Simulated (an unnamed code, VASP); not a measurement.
This is a calculation of NiO for the unnamed code.

input.yaml

```yaml
crystal:
  lattice:
    - [2.78306079, 0.0, 0.0]
    - [-1.39153039, 2.41020134, 0.0]
    - [0.0, 0.0, 2.71612944]
  atoms:
    - { symbol: Ni, position: [0.0, 0.0, 0.0], spin: 2.5 }
    - { symbol: O, position: [0.6666666667, 0.3333333333, 0.5] }
hamiltonian:
  xc: pbe
  pseudopotentials: { kind: paw }
magnetization:
  spin_polarized: true
kpoints:
  mp_grid: { grid: [11, 11, 10] }
scf:
  occupations: { method: fermi_dirac, width: 0.05 }
output:
  forces: true
  stress: true
  eigenvalues: true
```

Potentials or basis: unnamed-code PAW.

Launch:

```console
$ dft run input.yaml --threads 2 --pin off --max-ram 5120MiB --backend cpu --events-out ev --progress --plain --runs-dir out
```

Task: Translate it to VASP 6.6.1. Potentials there: VASP PAW PBE potentials, release 64 (Ni, O).

Result: As run (the cutoff follows the program's own potentials):

Contents of INCAR:

```
PREC = Accurate ; ENCUT = 520
EDIFF = 1E-7 ; ISMEAR = -1
SIGMA = 0.05 ; LREAL = False
LASPH = True ; NELM = 150
ALGO = Normal ; ISIF = 2
LWAVE = False ; LCHARG = False
ISPIN = 2 ; MAGMOM = 2.5 0
LORBIT = 11 ; LMAXMIX = 4
GGA = PE ; NBANDS = 19
```

The input KPOINTS:

```
Automatic mesh
0
Gamma
  11 11 10
```

POSCAR

```
NiO
1.0
    2.7830607900      0.0000000000      0.0000000000
   -1.3915303900      2.4102013400      0.0000000000
    0.0000000000      0.0000000000      2.7161294400
Ni O
1 1
Direct
    0.0000000000      0.0000000000      0.0000000000
    0.6666666667      0.3333333333      0.5000000000
```

Potentials or basis: VASP PAW PBE potentials, release 64 (Ni, O).

Run with:

```sh
$ cat potpaw_PBE.64/Ni/POTCAR potpaw_PBE.64/O/POTCAR > POTCAR
$ mpirun -np 1 vasp_std > vasp.out
```

Both were run:

|  | VASP | unnamed code | unnamed code less VASP |
| --- | --- | --- | --- |
| gap on the k mesh at the Fermi level (eV) | none | none | - |
| pressure (GPa) | 4.9 | 5.1 | +0.28 |
| largest component of the traceless stress (GPa) | 2.47 | 2.24 | -0.224 |
| net moment per atom (μB) | 0.92 | 0.94 | +0.020 |
| size of the moment on the site where the two differ most (μB) | 1.39 | 1.42 | +0.031 |

Site moments also hang on the region over which each program counts them. A gap of «none» marks a metal or a gap that the smearing closes. The two sets of potentials don't hold the same shells in valence.

Caveats: a cell with one magnetic atom can't hold antiferromagnetic order, which such compounds often take; semilocal functionals often make such compounds metallic where correlation or magnetic order opens a gap, which also shifts bond lengths; the pressure holds a Pulay correction of +0.7 GPa for the finite cutoff (unnamed code).

Time and hardware:

- unnamed code: 18 s of wall time on 2 threads of an Arm Neoverse V2, started by `dft run input.yaml --threads 2 --pin off --max-ram 5120MiB --backend cpu --events-out ev --progress --plain --runs-dir out`.

Each time is that of a single run on a shared host, so it is rough. A run may also have computed things that aren't shown. The unnamed code was a development build.
